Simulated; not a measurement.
BiTeBr as a Janus 2H monolayer was relaxed with 4 functionals in a PAW code, cell and atoms free, the symmetry of the start kept (meshes: PBE 12×12×1, r2SCAN 6×6×1, PBEsol 6×6×1, LDA 6×6×1). No spin polarisation. The prototype was imposed, so other structures may be more stable.

The PBE result:
```cif
data_structure
_symmetry_space_group_name_H-M 'P 1'
_symmetry_Int_Tables_number 1
_cell_length_a 4.2267
_cell_length_b 4.2267
_cell_length_c 31.0287
_cell_angle_alpha 90.000
_cell_angle_beta 90.000
_cell_angle_gamma 120.000
_cell_volume 480.06
loop_
_atom_site_label
_atom_site_type_symbol
_atom_site_fract_x
_atom_site_fract_y
_atom_site_fract_z
_atom_site_occupancy
Bi1 Bi 0.33333 0.66667 0.29169 1
Te1 Te 0.66667 0.33333 0.35132 1
Br1 Br 0.66667 0.33333 0.22715 1
```
The sheet repeats along a and b alone.

The sheet's in-plane cell has a = 4.227 Å, b = 4.227 Å (γ = 120.0°), and its outermost atoms lie 3.85 Å apart along the normal. Around Bi lie 3 Te at 3.06 Å and 3 Br at 3.16 Å; around Te lie 3 Bi at 3.06 Å; around Br lie 3 Bi at 3.16 Å.

Task: Order the functionals by the relaxed area, smallest first.
A. PBE
B. PBEsol
C. LDA
D. r2SCAN

Result: C (4.82 Å²/atom), B (4.94 Å²/atom), D (5.09 Å²/atom), A (5.16 Å²/atom).

Task: What lattice does PBEsol give?

Result: a = 4.136 Å; the area differs by -4.3 % from PBE's. Bi is surrounded by 3 Te at 3.02 Å and 3 Br at 3.10 Å; Te is surrounded by 3 Bi at 3.02 Å; Br is surrounded by 3 Bi at 3.10 Å.

Task: What lattice does r2SCAN give?

Result: a = 4.201 Å; the area differs by -1.2 % from PBE's. Around Bi lie 3 Te at 3.04 Å and 3 Br at 3.14 Å; around Te lie 3 Bi at 3.04 Å; around Br lie 3 Bi at 3.14 Å.

Task: Held at the r2SCAN cell, what mean stress do LDA and PBE find, and does its sign point to their own minimum?

Result: Yes. LDA -1.67 N/m, and its relaxed area is -5.3 % from r2SCAN's; PBE +0.46 N/m, and its relaxed area is +1.2 % from r2SCAN's. Compression counts positive, so a positive stress asks for a larger cell.

Wall-clock times with 3 atoms in the input: LDA single point, 9.6 s; PBEsol relaxation, 12 s; PBE band structure, 13 s; LDA relaxation, 15 s; r2SCAN relaxation, 31 s; PBE relaxation, 51 s. They ran on 4 threads of Arm Neoverse V2. Launch command: `dft run input.yaml --threads 4 --pin off --max-ram 5529MiB --backend cpu --events-out ev --progress --plain --runs-dir out`. This isn't a like-for-like benchmark. The hosts were shared with other jobs. The program was a development build.
